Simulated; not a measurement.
Computed with an electronic-structure code, DFT PBE, scalar-relativistic, plane waves, PAW. Cutoff 420 eV, Γ-centred meshes of about 0.25 Å⁻¹ or finer for metals and 0.3 Å⁻¹ for insulators (2π included), Gaussian smearing. Collinear spin where magnetic atoms keep a moment.

These relaxed cells of Ca2RuO3 both derive from the rock-salt structure, more or less distorted, and differ in how Ca and Ru are arranged on its sites.

Cell 1. (no moments)

```cif
data_structure
_symmetry_space_group_name_H-M 'Immm'
_symmetry_Int_Tables_number 71
_cell_length_a 3.3733
_cell_length_b 4.6579
_cell_length_c 9.4213
_cell_angle_alpha 90.000
_cell_angle_beta 90.000
_cell_angle_gamma 90.000
_cell_volume 148.03
loop_
_atom_site_label
_atom_site_type_symbol
_atom_site_symmetry_multiplicity
_atom_site_Wyckoff_symbol
_atom_site_fract_x
_atom_site_fract_y
_atom_site_fract_z
_atom_site_occupancy
Ca1 Ca 4 i 0.00000 0.00000 0.66658 1
Ru1 Ru 2 a 0.00000 0.00000 0.00000 1
O1 O 4 j 0.50000 0.00000 0.85056 1
O2 O 2 d 0.00000 0.50000 0.00000 1
```

Cell 2. (no moments)

```cif
data_structure
_symmetry_space_group_name_H-M 'P-3m1'
_symmetry_Int_Tables_number 164
_cell_length_a 3.3761
_cell_length_b 3.3761
_cell_length_c 7.4777
_cell_angle_alpha 90.000
_cell_angle_beta 90.000
_cell_angle_gamma 120.000
_cell_volume 73.81
loop_
_atom_site_label
_atom_site_type_symbol
_atom_site_symmetry_multiplicity
_atom_site_Wyckoff_symbol
_atom_site_fract_x
_atom_site_fract_y
_atom_site_fract_z
_atom_site_occupancy
Ca1 Ca 2 d 0.33333 0.66667 0.31220 1
Ru1 Ru 1 a 0.00000 0.00000 0.00000 1
O1 O 2 d 0.33333 0.66667 0.87283 1
O2 O 1 b 0.00000 0.00000 0.50000 1
```

Question: Which of the two orders is favoured, and by what margin per atom?

Answer: Cell 2 (P-3m1) is lower; cell 1 (Immm) lies 70 meV/atom higher. Cell 2, 12.3 Å³/atom, gap 1.51 eV on its mesh: Ca has 6 O at 2.39–2.40 Å and 3 Ru at 3.04 Å; Ru has 6 O at 2.17 Å and 6 Ca at 3.04 Å; O on a site of symmetry 3m has 3 Ru at 2.17 Å, 3 Ca at 2.39 Å and 3 O at 2.72 Å; O on a site of symmetry -3m has 6 Ca at 2.40 Å. Cell 1, 12.3 Å³/atom, no gap on its mesh: Ca has 6 O at 2.30–2.42 Å, 7 Ca at 3.14–3.37 Å and 5 Ru at 3.14–3.28 Å; Ru is surrounded by 4 O at 2.20 Å, 2 O at 2.33 Å and 10 Ca at 3.14–3.28 Å; O on a site of symmetry mm2 has 2 Ru at 2.20 Å and 4 Ca at 2.33–2.42 Å; O on a site of symmetry mmm has 4 Ca at 2.30 Å and 2 Ru at 2.33 Å. Another cell of the search lies lower still, by 80 meV/atom.

Kohn–Sham gaps at this level usually fall short of measured ones. Trial moments fell under 0.15 μB along the way in Immm and P-3m1; another start might hold them. With atoms moved at random, cell 2 came back. Cell 1 had no clear such test and can be a saddle point. Other orderings may lie lower.

Run times: 5 of the runs behind this (PBE cell relaxation; inputs of 6 atoms) took 74 s to 16 min of wall time each (median 7.8 min), on one thread of Intel Xeon at 2.5 GHz (Skylake/Cascade Lake). Launch command: `dft run input.yaml --threads 1 --pin off --max-ram 2560MiB --backend cpu --events-out ev --progress --plain --runs-dir out`. The hosts were shared with other jobs. The program was a development build.
